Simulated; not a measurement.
# Structure relaxation of Bi3C

Theory: DFT PBE, scalar-relativistic, plane waves, PAW. Cutoff 420 eV, Γ-centred k mesh, Gaussian smearing, no spin polarisation in the final step.

The start puts Bi3C on the Na3As structure type (P6_3/mmc, No. 194), with C in place of As, Bi in place of Na, at a guessed volume.

```yaml
crystal:
  lattice:
    - [5.34552, 0.00000, 0.00000]
    - [-2.67276, 4.62936, 0.00000]
    - [0.00000, 0.00000, 9.33876]
  atoms:
    - { symbol: Bi, position: [0.00000, 0.00000, 0.25000] }
    - { symbol: Bi, position: [0.00000, 0.00000, 0.75000] }
    - { symbol: Bi, position: [0.33333, 0.66667, 0.58330] }
    - { symbol: Bi, position: [0.66667, 0.33333, 0.08330] }
    - { symbol: Bi, position: [0.33333, 0.66667, 0.91670] }
    - { symbol: Bi, position: [0.66667, 0.33333, 0.41670] }
    - { symbol: C, position: [0.33333, 0.66667, 0.25000] }
    - { symbol: C, position: [0.66667, 0.33333, 0.75000] }
```

Cell and atoms relax at zero pressure; the relaxation can't lower the symmetry of the start. After a coarse first stage the cell is made exact in the group found at 0.06 Å.

Formation energies are uncorrected and refer to the elements' standard structures at the same level.

**Question.** Which crystal results?

**Answer.** It keeps P6_3/mmc (No. 194). The result has the Na3As structure. Conventional cell: a = 5.591 Å, c = 7.922 Å. Bi on Wyckoff site b (2 atoms of the primitive cell) has 3 C at 3.23 Å and 6 Bi at 3.68 Å (next Bi at 3.91 Å); Bi on Wyckoff site f (4 atoms of the primitive cell) has 1 C at 2.20 Å; C has 2 Bi at 2.20 Å.

```
Bi C
1.0
     5.59101    0.00000    0.00000
    -2.79550    4.84195    0.00000
     0.00000    0.00000    7.92226
Bi C
6 2
Direct
  0.00000 0.00000 0.25000
  0.00000 0.00000 0.75000
  0.33333 0.66667 0.52810
  0.66667 0.33333 0.02810
  0.33333 0.66667 0.97190
  0.66667 0.33333 0.47190
  0.33333 0.66667 0.25000
  0.66667 0.33333 0.75000
```

**Question.** What are its volume, energy, density and gap?

**Answer.** The volume per atom is 26.81 Å³ and the density is 9.89 g/cm³. The energy over the elements is 1.22 eV/atom and the gap on the 12×12×6 mesh is 0 eV (a metal).

The final run used a 12×12×6 mesh on its 8-atom cell and 0.10 eV smearing. The k mesh leaves about 4 meV/atom of noise in metals. Spin–orbit coupling is left out. A structure relaxed within its symmetry needn't be a true minimum. The steps took roughly 7 core-minutes in all.